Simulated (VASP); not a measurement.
# PbSe: molecular dynamics with a thermostat, by thermostat

PbSe, Fm-3m (no. 225), 24 atoms in the cell. PBEsol, molecular dynamics; PAW potentials Pb, Se (PBE set).

| Thermostat | Mean temperature (K) | Rise of the mean potential energy above the start (meV/atom) | Electronic steps per ionic step after the first | Time (s) |
|---|---|---|---|---|
| none (NVE) | 623 | 71.6 | 4.0 | 438 |
| velocity scaling every step | 1200 | 176.8 | 4.0 | 387 |
| Nose-Hoover, SMASS 5 | 1302 | 330.4 | 4.0 | 406 |
| Nose-Hoover, SMASS 0.1 | 1200 | 264.1 | 4.0 | 346 |
| Andersen, probability 0.2 | 1141 | 129.2 | 6.0 | 495 |
| Andersen, probability 0.5 | 921 | 75.0 | 6.0 | 454 |
| Langevin, friction 1/ps | 890 | 91.9 | 6.0 | 375 |
| Langevin, friction 10/ps | 1056 | 133.4 | 6.0 | 386 |
| Nose-Hoover chain of 3, period 20 steps | 1245 | 200.5 | 4.0 | 291 |
| Nose-Hoover chain of 3, period 40 steps | 1108 | 132.0 | 4.0 | 284 |
| CSVR, period 100 steps | 987 | 129.8 | 4.0 | 289 |

Limits: 564 fs of 24 atoms are too short for converged averages; rows 5, 6: redrawing many velocities at each step lowers the printed temperature under the true one.

## Input of the first row

INCAR:
```
ALGO = Normal ; ANDERSEN_PROB = 0.0
EDIFF = 1E-5 ; ENCUT = 210
GGA = PS ; IBRION = 0
ISIF = 2 ; ISMEAR = 0
ISYM = 0 ; KPAR = 2
LASPH = True ; LCHARG = False
LREAL = Auto ; LWAVE = False
MDALGO = 1 ; NCORE = 4
NELM = 60 ; NELMIN = 4
NSW = 188 ; POTIM = 3.0
PREC = Normal ; RANDOM_SEED = 971111 0 0
SIGMA = 0.05 ; TEBEG = 1200
TEEND = 1200
```

KPOINTS:
```
k-points
0
Monkhorst-Pack
  2 2 1
```

POSCAR:
```
PbSe
1.0
    0.0000000000      6.1213000000      6.1213000000
    6.1213000000      0.0000000000      6.1213000000
    9.1819500000      9.1819500000      0.0000000000
Pb Se
12 12
Direct
    0.0000000000      0.0000000000      0.0000000000
    0.0000000000      0.0000000000      0.3333333333
    0.0000000000      0.0000000000      0.6666666667
    0.0000000000      0.5000000000      0.0000000000
    0.0000000000      0.5000000000      0.3333333333
    0.0000000000      0.5000000000      0.6666666667
    0.5000000000      0.0000000000      0.0000000000
    0.5000000000      0.0000000000      0.3333333333
    0.5000000000      0.0000000000      0.6666666667
    0.5000000000      0.5000000000      0.0000000000
    0.5000000000      0.5000000000      0.3333333333
    0.5000000000      0.5000000000      0.6666666667
    0.2500000000      0.2500000000      0.1666666667
    0.2500000000      0.2500000000      0.5000000000
    0.2500000000      0.2500000000      0.8333333333
    0.2500000000      0.7500000000      0.1666666667
    0.2500000000      0.7500000000      0.5000000000
    0.2500000000      0.7500000000      0.8333333333
    0.7500000000      0.2500000000      0.1666666667
    0.7500000000      0.2500000000      0.5000000000
    0.7500000000      0.2500000000      0.8333333333
    0.7500000000      0.7500000000      0.1666666667
    0.7500000000      0.7500000000      0.5000000000
    0.7500000000      0.7500000000      0.8333333333
```

Commands:
```
cat potpaw_PBE.64/Pb/POTCAR potpaw_PBE.64/Se/POTCAR > POTCAR
mpirun -np 8 vasp_std > vasp.out
```

Changes of the last row against the first:
```
- MDALGO = 1
- ANDERSEN_PROB = 0.0
+ MDALGO = 5
+ CSVR_PERIOD = 100
```

VASP 6.6.1 took 438 s on 8 cores (Intel Xeon 6975P-C (Granite Rapids)), a shared host.
